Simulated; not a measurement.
**CuAu-type YbSn**

The computed numbers are results of PBE, scalar-relativistic (no spin polarisation) in a plane-wave PAW code at 420 eV, 10×10×8 k-mesh, Gaussian smearing of 0.05 eV. The datasets are the program's generated set soft_2.

```
Yb Sn
1.0
     3.49033    0.00000    0.00000
     0.00000    3.49033    0.00000
     0.00000    0.00000    4.42691
Yb Sn
1 1
Direct
  0.00000 0.00000 0.00000
  0.50000 0.50000 0.50000
```

The start was a prototype's sites filled with these elements; the Crystallography Open Database holds the compound in this structure.

Cell and atoms are those of this level's equilibrium.

The cell has space group P4/mmm (read at 0.01 Å). In it the stress is 0.00, 0.00, -0.01, 0.00, 0.00, 0.00 GPa and the largest force component 0.000 eV/Å. Each change below starts from this cell, without further relaxation. Stress is in GPa, positive in compression, in the order xx, yy, zz, yz, xz, xy; energies are counted from the cell above and are free energies with the smearing's entropy, which match forces and stress in a metal.

Q: What happens when atom 1 (Yb) is moved by 0.05 Å along x?

A: The energy changes by 2.9 meV per cell, and the force on it along the shift is -0.116 eV/Å (−F/u = 2.32 eV/Å²). Stress: 0.00, 0.03, 0.04, 0.00, 0.00, 0.00.
| atom | Fx (eV/Å) | Fy | Fz |
| --- | --- | --- | --- |
| Yb1 | -0.116 | 0.000 | 0.000 |
| Sn2 | 0.116 | 0.000 | 0.000 |
In a harmonic crystal the energy would rise by −½F·u = ½ × 2.32 × 0.05² eV = 2.9 meV, which matches.

Q: What happens when atom 2 (Sn) is moved by 0.02 Å along z?

A: The energy changes by 0.7 meV per cell, and the force on it along the shift is -0.074 eV/Å (−F/u = 3.68 eV/Å²). Stress: 0.02, 0.02, -0.02, 0.00, 0.00, 0.00.
```
atom  Fx (eV/Å)     Fy      Fz
 Yb1      0.000  0.000   0.074
 Sn2      0.000  0.000  -0.074
```

Q: What stress follows from an engineering strain of -1 % in yz, atoms carried along?

A: 0.02, 0.00, 0.00, 0.29, 0.00, 0.00 GPa; the energy changes by 0.5 meV per cell.
The change of the stress over the strain gives a clamped-atom stiffness of about 29 GPa for this component.

Q: A single strain component, atoms carried along, gave the stress 0.74, 0.74, 1.71, 0.00, 0.00, 0.00. Which component, and about how large?

A: An engineering strain of -2 % in zz; the energy changes by 5.7 meV per cell.

Q: All atoms and the cell are disturbed at random:
```
CELL_PARAMETERS angstrom
3.42954 -0.02508 -0.00849
-0.02508 3.52884 -0.01463
-0.01076 -0.01856 4.36662
ATOMIC_POSITIONS crystal
Yb 0.02973 0.04153 0.99674
Sn 0.47027 0.45847 0.50326
```
Give the energy change, the stress and the forces.

A: 185.0 meV per cell; stress 2.60, 0.97, 4.42, 0.00, 0.01, 1.58 GPa.
```
atom  Fx (eV/Å)      Fy      Fz
 Yb1     -0.617  -0.819   0.088
 Sn2      0.617   0.819  -0.088
```

Q: All atoms and the cell are disturbed at random:
```
CELL_PARAMETERS angstrom
3.45952 0.01280 -0.02414
0.01280 3.46161 0.00646
-0.03062 0.00820 4.43322
ATOMIC_POSITIONS crystal
Yb 0.99164 0.98362 0.99257
Sn 0.50836 0.51638 0.50743
```
Give the energy change, the stress and the forces.

A: 32.2 meV per cell; stress 1.13, 1.04, 0.78, 0.13, 0.58, -0.04 GPa.
```tsv
atom	Fx (eV/Å)	Fy	Fz
Yb1	0.150	0.272	0.280
Sn2	-0.150	-0.272	-0.280
```

Without a U the 4f levels of Yb lie too near the Fermi level, so their share of the states there, and what hangs on it, is overstated. Spin–orbit coupling, which matters for such heavy elements, is left out. Spin polarisation wasn't allowed in this run, so with an open shell this may not be the ground state.

Cost: 7 timed runs behind this (PBE single point; inputs of 2 atoms) needed 1.2 to 7.1 s of wall time each (median 4.5 s), on 2 threads of AMD EPYC 9R45 (Zen 5). Launch command: `dft run input.yaml --threads 2 --pin off --max-ram 2662MiB --backend cpu --events-out ev --progress --plain --runs-dir out`. The hosts were shared, and the program was a development build.
